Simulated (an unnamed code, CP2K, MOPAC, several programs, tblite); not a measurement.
Energy against volume for Ga2AsN, ordered on the zincblende lattice (P-4m2) with 4 atoms a cell, at fixed shape and fractional coordinates, computed by several methods (PBE and r2SCAN, where shown, with plane waves in the unnamed code); the cell shown is that of r2SCAN. With free coordinates or axes held, a curve is too stiff, and on another method's shape its minimum isn't the method's own volume. Space group P-4m2 (No. 115), tetragonal; conventional cell a = 3.604 Å, c = 5.064 Å, 16.44 Å³ an atom. N has 4 Ga at 2.06 Å; Ga has 2 N at 2.06 Å and 2 As at 2.36 Å; As has 4 Ga at 2.36 Å. The structure was generated, not taken from experiment, and needn't be the ground state; spin polarisation is off. Energies count from each curve's lowest point; fits are third-order Birch-Murnaghan.

Space group P-4m2 (No. 115). a = 3.604 Å, b = 3.604 Å, c = 5.064 Å, α = 90.00°, β = 90.00°, γ = 90.00°

| atom | site | symmetry | x | y | z |
| --- | --- | --- | --- | --- | --- |
| N | 1a | -4m2 | 0.0000 | 0.0000 | 0.0000 |
| Ga | 2g | 2mm. | 0.0000 | 0.5000 | 0.8016 |
| As | 1c | -4m2 | 0.5000 | 0.5000 | 0.5000 |

GFN2-xTB (tblite), on the shape of the cell shown, as a cluster of 72 atoms at the zone centre:
```
V (Å³/atom)  E (meV/atom)
     14.469        217.36
     15.456        100.88
     16.442         34.69
     17.429          4.34
     18.416          0.00
```
V₀ = 18.11 Å³ an atom and B₀ = 61 GPa. The lowest point lies at an end of the range, so the fit is barely bracketed.

PBE/SZV (CP2K), on the shape of the cell shown:
```
V (Å³/atom)  E (meV/atom)
     14.469        276.50
     15.456        122.84
     16.442         35.99
     17.429          0.00
     18.416          0.76
```
V₀ = 17.88 Å³ an atom and B₀ = 96 GPa.

PBE, on the shape of its own relaxed cell:
```tsv
V (Å³/atom)	E (meV/atom)
16.063	20.53
16.576	4.86
17.088	0.00
17.601	4.28
18.114	16.24
```
V₀ = 17.09 Å³ an atom and B₀ = 95 GPa.

Question: PM7 (MOPAC), on the shape of the cell shown, as a cluster of 72 atoms at the zone centre, gives

| V (Å³/atom) | E (meV/atom) |
| --- | --- |
| 14.469 | 170.38 |
| 15.456 | 33.06 |
| 16.442 | 0.00 |
| 17.429 | 42.93 |
| 18.416 | 138.70 |

What equilibrium volume and bulk modulus follow?

Answer: V₀ = 16.32 Å³ an atom and B₀ = 208 GPa.

light PBE (260 eV and a coarse mesh), on the shape of the cell shown:
```tsv
V (Å³/atom)	E (meV/atom)
15.127	113.85
15.785	34.00
16.442	26.77
17.100	10.67
17.758	0.00
18.416	61.35
```
The points scatter about the fit by more than 0.3 meV an atom, since at so low a cutoff the number of plane waves jumps with the volume, so no fit is quoted.

Wall-clock times, where recorded: PBE single point in the unnamed code (11 runs, 4 atoms), 0.64 to 2.5 s each on 2 threads. They ran on Arm Neoverse V2. Each time covers all that its run computed. The hosts were shared with other jobs. The unnamed code was a development build.
